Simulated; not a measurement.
## O started on a Hf site next to Hf started in the widest void in monoclinic HfO2, 97 atoms, charge 0 (first site at 0.639, 0.521, 0.604 in fractions of the cell)

All numbers come from an electronic-structure code (PAW, plane waves, no spin–orbit coupling) at the single k point (¼, ¼, ¼) without its symmetry partners. The atoms were relaxed with PBEsol in a fixed cell; other functionals are single points on those atoms unless said otherwise. The valence top and gap of the host come from its small cell on a dense mesh, with the band extrema sought between the mesh points, lined up by the mean potential, PBEsol gap 3.97 eV, HSE06 gap 5.67 eV, r²SCAN gap 4.58 eV.

Cell: a = 10.192 Å, b = 10.353 Å, c = 10.541 Å, α = 90.00°, β = 99.61°, γ = 90.00°.

Nearest atoms after relaxation, from the placed atom (for vacancies from the middle of the vacant sites): O at 1.48 Å, Hf at 2.15 Å, Hf at 2.21 Å, Hf at 2.25 Å, O at 2.39 Å, O at 2.58 Å, O at 2.61 Å, O at 2.62 Å.

Chemical potentials μ are those of reference phases of the elements at zero temperature by the same functional (the usual solids, diamond for C, grey Sn, and the molecules H2, N2, O2, F2, Cl2, Br2 and S8).

```tsv
functional	E(defect) − E(host) − Σ nμ + q·E_VBM (eV)	monopole (eV)	alignment (eV)	formation energy at E_F = VBM (eV)	moment (μB)	wall time, shared host
PBEsol	1.52	0.00	0.00	1.52	0 (no spin)	27 s on NVIDIA GB200 (relaxation)
HSE06	1.96	0.00	0.00	1.96	0 (no spin)	53 s on NVIDIA GB200
r²SCAN	1.76	0.00	0.00	1.76	0 (no spin)	5 s on NVIDIA GB200
```

HSE06 one-electron levels near the gap (the ten most localised at most), from the host's valence top:

```tsv
level (eV)	spin	filling	atoms sharing it	element of the atom with most weight
-0.30	both	2.00	31.7	spread
-0.18	both	2.00	20.0	O
-0.09	both	2.00	21.3	O
0.04	both	2.00	12.9	O
5.93	both	0.00	66.0	spread
```

r²SCAN one-electron levels near the gap (the ten most localised at most), from the host's valence top:

```csv
level (eV),spin,filling,atoms sharing it,element of the atom with most weight
-0.27,both,2.00,29.4,spread
-0.15,both,2.00,20.9,O
-0.08,both,2.00,21.3,O
0.10,both,2.00,9.9,O
4.67,both,0.00,6.7,O
4.84,both,0.00,62.0,spread
```

All elements are taken at their own reference at once; growth conditions shift these energies, within the limits that competing phases set.

One k point and a cell of this size can leave errors of several tenths of an eV in such numbers.

The relaxed structure no longer looks like an antisite beside a metal interstitial. The placed O has another O at 1.48 Å, the length of a peroxide single bond, and its nearest Hf atoms lie at ordinary Hf–O distances. Since the starting pair amounts to the host plus one O atom, the displaced Hf has probably refilled the vacant cation site, leaving a neutral oxygen interstitial bound to a lattice oxygen.

This explains the modest cost of 1.96 eV in HSE06: the extra O shares electrons with a lattice oxide ion to form a peroxide group, so neither Hf oxidation beyond its tetravalent state nor a free hole is needed. The Hf reference cancels in this net composition, so the energy measures oxygen uptake from O2, which remains uphill in all three functionals. No level lies clearly inside the gap, but the states close to the band edges don't settle whether the peroxide can trap carriers. Electron capture could break the O–O bond, a path the neutral state leaves untested.
